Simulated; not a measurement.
input.yaml

```yaml
crystal:
  lattice:
    - [-1.9492717816, 1.9493409091, 1.4080049907]
    - [1.9493409091, -1.9492717816, 1.4080049907]
    - [3.5624103757, 3.5624103757, -1.4078783835]
  atoms:
    - { symbol: Nb, position: [0.0001456205, 0.9998543795, 0.0] }
    - { symbol: Nb, position: [0.7498543795, 0.2501456205, 0.5] }
hamiltonian:
  xc: rpbe
  pseudopotentials:
    kind: paw
    paw:
      Nb: "pseudopotentials/Nb.paw"
basis:
  ecutwfc: 420
  fft_grid_basis: typed
kpoints:
  mp_grid: { grid: [15, 15, 7], shift: [0, 0, 0] }
magnetization:
  spin_polarized: false
scf:
  occupations: { method: fermi_dirac, width: 0.1 }
  lower_state_search: "off"
output:
  stress: true
```

Terminal output

```
Engine: dft, x86_64-unknown-linux-gnu
Pseudopotentials: kind: paw
Pseudopotential: Nb, paw, valence charge 13, recommended cutoff 420 eV (normal) 
Functional definition: RPBE
  parameter kappa = 0.804
  parameter beta = 0.06672455060314922
  exchange = rpbe_x(kappa = kappa, mu = beta*pi^2/3)
  correlation = pbe_c(beta = beta)
Crystal: 2 atoms, lattice volume = 39.110 Å³
Basis set: ecut = 420 eV, 773 PW (Γ)
Bands: 17, of which v1, the nominal top of the filled ones, is band 13 counted from 1 (12 counted from 0)
Symmetry: 4 space group operations
Space group: C2/c (ITA 15), of the structure as read, at distance tolerance 3.4e-5 Å
k-points: 424 of 1575
Non-local potential: Nb, projectors of the file, l = 0: 3, l = 1: 2, l = 2: 2, l = 3: 1
PAW form: soft (Blöchl's): semilocal exchange-correlation on the pseudo side does not see the compensation charge
PAW frozen core: Nb, regenerated for the run's functional, and the local potential with it (the file was generated under x = pbe(κ = 0.804, μ = 0.2195149727645171), c = pbe(β = 0.06672455060314922))
PAW one-centre angular grid: Nb, 590 points (default); XC on 64 Gauss nodes
Initial density: superposition of atomic densities (neutral atoms: chi_scale 0, normalization atom), corrected by the library's trained network
Initial wavefunctions: pseudopotential atomic-orbital guess
Functional: x = rpbe, c = pbe(β = 0.06672455060314922)
SCF iter   1: F=—  HF=-9118.088384 eV  |F-HF|=—  |Δ(HF+E_count)|=         —  Δρ=4.31e-3  dr2=3.96e-3  ethr=1.77e-3  ⟨swp⟩=5.0  Hψ=31387  notcnv=0
SCF iter   2: F=—  HF=-9118.088804 eV  |F-HF|=—  |Δ(HF+E_count)|=   4.19e-4  Δρ=2.48e-3  dr2=1.42e-3  ethr=1.52e-5  ⟨swp⟩=1.7  Hψ=11959  notcnv=0
SCF iter   3: F=—  HF=-9118.088835 eV  |F-HF|=—  |Δ(HF+E_count)|=   3.10e-5  Δρ=2.61e-4  dr2=2.35e-5  ethr=5.45e-6  ⟨swp⟩=2.1  Hψ=9631  notcnv=0
SCF iter   4: F=—  HF=-9118.088829 eV  |F-HF|=—  |Δ(HF+E_count)|=   5.49e-6  Δρ=6.24e-5  dr2=1.31e-6  ethr=9.04e-8  ⟨swp⟩=2.0  Hψ=12754  notcnv=0
iter 5 did not close the SCF: its close was put off for the readings that it lacked (scf_convergence_deferred on its scf_iter line)
SCF iter   5: F=-9118.088829 eV  HF=-9118.088829 eV  |F-HF|=3.88e-8  |Δ(HF+E_count)|=   2.05e-7  Δρ=1.81e-5  dr2=9.12e-8  ethr=5.03e-9  ⟨swp⟩=2.7  Hψ=12409  notcnv=0
SCF iter   6: F=-9118.088829 eV  HF=-9118.088829 eV  |F-HF|=1.33e-9  |Δ(HF+E_count)|=   8.99e-9  Δρ=2.96e-6  dr2=2.59e-9  ethr=3.51e-10  ⟨swp⟩=2.0  Hψ=26541  notcnv=0
SCF 1 converged in 6 iterations: F = -9118.088829 eV  dr2 = 2.59e-9
SCF converged after 6 iterations
Free energy (F): -9118.088829 eV
Harris-Foulkes:  -9118.088829 eV  (|F-HF|=1.33e-9)
Internal energy: -9118.008548 eV  (E = F + TS)
E sigma→0 (E₀):  -9118.048688 eV
Entropy (-TS):   -0.080281 eV (-40.140 meV/atom)
Fermi energy:    16.404329 eV
--- Per-component energies (eV) ---
  E_band       = -176.450174
  E_kinetic    = 784.953200
  E_local      = -1489.071143  (includes V_loc(G=0)·N_el)
  E_nonlocal   = 237.566732
  E_hartree    = 463.493112
  E_xc         = -349.973358
  E_vxc        = -423.688805  (∫ρ·V_xc dr)
  E_paw        = -6159.722690  (= ΣΔE_a)
  E_vpaw       = -213.194683  (= ΣTr[D̂ρ^β])
  E_aug_tail   = 0.000014  (compensation charges beyond the density's cutoff)
  E_ewald      = -2605.082558
  E_core_change = -0.171857  (= ΣΔE_core)
  E_smearing   = -0.080281  (= −TS)
  E_closure    = 0.000000  (closes the sum)
  Σ components = -9118.088829   (vs F -9118.088829, Δ=0.00e0)
--- Stress (GPa, compression-positive) ---
       -5.723569       0.233327       0.023432
        0.233327      -5.723569       0.023432
        0.023432       0.023432      -5.699629
  P = ⅓ Tr σ = -5.7156 GPa (-57.156 kbar)
```

Launched by

```sh
dft run input.yaml --threads 2 --pin off --max-ram 5120MiB --backend cpu --events-out ev --progress --plain --runs-dir out
```

On 2 threads of Intel(R) Xeon(R) 6975P-C (Granite Rapids) (shared host) this took about 3.4 s of wall time and 6.5 s of CPU time.
